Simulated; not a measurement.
## Structure search for ZnTe₂O₃

Theory: DFT PBE, scalar-relativistic, plane waves, PAW. All cells share a 420 eV cutoff and Γ-centred k meshes spaced at most about 0.3 Å⁻¹ (about 0.25 or finer for metals, 2π included). No spin polarisation.

The zero of energy is the elements' standard structures at the same level (O₂ as a molecule); no fitted shifts are applied.

All energies are static (0 K, no zero-point motion). Larger cells and other orderings weren't all tried, so the list isn't exhaustive. For metals, differences of a few meV/atom aren't resolved. Spin–orbit coupling, which can matter for Te, is left out. The reference form of Te is held partly by dispersion forces, which this level lacks.

Invented guesses were relaxed alike, and ends that match in structure were merged. ΔE counts from the first row. Coordination counts O atoms around Te and Zn (those within 1.25 times the shortest such distance or 1.15 times the sum of covalent radii; a plus sign parts nearer from farther groups; the shortest distance is added where it is long for a bond; a slash parts the counts of unlike sites). The ends were matched against large subsets of the Crystallography Open Database and the Materials Project, so a missing match doesn't prove that a structure is unreported.

```
#            reached from  type and space group  atoms  Å³/atom              coordination  ΔE (meV/atom)  gap on mesh (eV)  in databases
1    Ce2Al3Fe type (R-3m)        R-3m (No. 166)      6     14.9     Zn 6 from 2.3 Å, Te 3              0              0.00      no match
2   RbAu3Se2 type (P-3m1)       P-3m1 (No. 164)      6     18.7    Zn 12 from 3.5 Å, Te 3             23              0.00      no match
3             random cell      I4/mmm (No. 139)      6     18.2  Zn 12 from 3.4 Å, Te 1+4            138              0.00      no match
4    ErGa2Cu3 type (Cmmm)         Cmmm (No. 65)      6     16.8     Zn 2, Te 6 from 2.4 Å            142              0.00      no match
5  LaGa3Pd2 type (P6/mmm)      P6/mmm (No. 191)      6     15.9    Zn 12 from 3.3 Å, Te 6            245              0.00      no match
6             random cell      P4/mmm (No. 123)      6     18.0  Zn 12 from 3.3 Å, Te 4/6            282              0.00      no match
7             random cell      P6/mmm (No. 191)      6     17.4     Zn 6 from 3.1 Å, Te 6            308              0.00      no match
```

The lowest: Space group R-3m (No. 166), trigonal, a = 5.822 Å, c = 9.147 Å. Zn has 6 O at 2.27 Å; Te is surrounded by 3 O at 2.24 Å; around O lie 2 Te at 2.24 Å and 2 Zn at 2.27 Å. Its energy over the elements is −0.28 eV/atom. Whether it is stable depends on the other phases of the system, which aren't compared here. An observed structure of this formula, if there is one, may be missing.

```yaml
crystal:
  lattice:
    - [2.91100, 1.68066, 3.04886]
    - [-2.91100, 1.68066, 3.04886]
    - [0.00000, -3.36133, 3.04886]
  atoms:
    - { symbol: Zn, position: [0.00000, 0.00000, 0.00000] }
    - { symbol: Te, position: [0.67185, 0.67185, 0.67185] }
    - { symbol: Te, position: [0.32815, 0.32815, 0.32815] }
    - { symbol: O, position: [0.00000, 0.50000, 0.00000] }
    - { symbol: O, position: [0.50000, 0.00000, 0.00000] }
    - { symbol: O, position: [0.00000, 0.00000, 0.50000] }
```

The second: Space group P-3m1 (No. 164), trigonal, a = 5.461 Å, c = 4.340 Å. Zn has 6 Te at 3.30 Å and 12 O at 3.49 Å; Te is surrounded by 3 O at 1.98 Å and 3 Zn at 3.30 Å; O is surrounded by 2 Te at 1.98 Å, 4 O at 2.73 Å and 4 Zn at 3.49 Å. The shortest distance is 2.24 Å (Te–O) in the first and 1.98 Å (Te–O) in the second. Cells relaxed within their symmetry can be saddle points. Some types were kept out of the candidates beforehand, so the set may lack a known form.
